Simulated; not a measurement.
**Rh, hcp: geometry optimisation**

All numbers below come from DFT, r2SCAN, plane waves (500 eV) with PAW, scalar-relativistic. (PAW data from PBE, frozen cores regenerated.)

k-point mesh 13×13×7, Fermi-Dirac smearing 0.1 eV, no spin polarisation. Cell and atoms relax.

Starting structure:

```
Rh
1.0
     2.68919    0.00000    0.00000
    -1.34460    2.32891    0.00000
     0.00000    0.00000    4.39145
Rh
2
Direct
  0.33333 0.66667 0.25000
  0.66667 0.33333 0.75000
```

**Question.** What cell does the relaxation end in?

**Answer.** P6_3/mmc with a = 2.704 Å, c = 4.357 Å (c/a = 1.612); 13.79 Å³ per atom against 13.75 at the start (0.3 %).

**Question.** How much energy does the relaxation gain?

**Answer.** 1.3 meV per atom.

Run time: the r2SCAN relaxation behind this (2 atoms in its input) took 32 s of wall time on one thread of Intel Xeon Platinum 8259CL (Skylake/Cascade Lake). The host was shared with other jobs. The program was a development build.
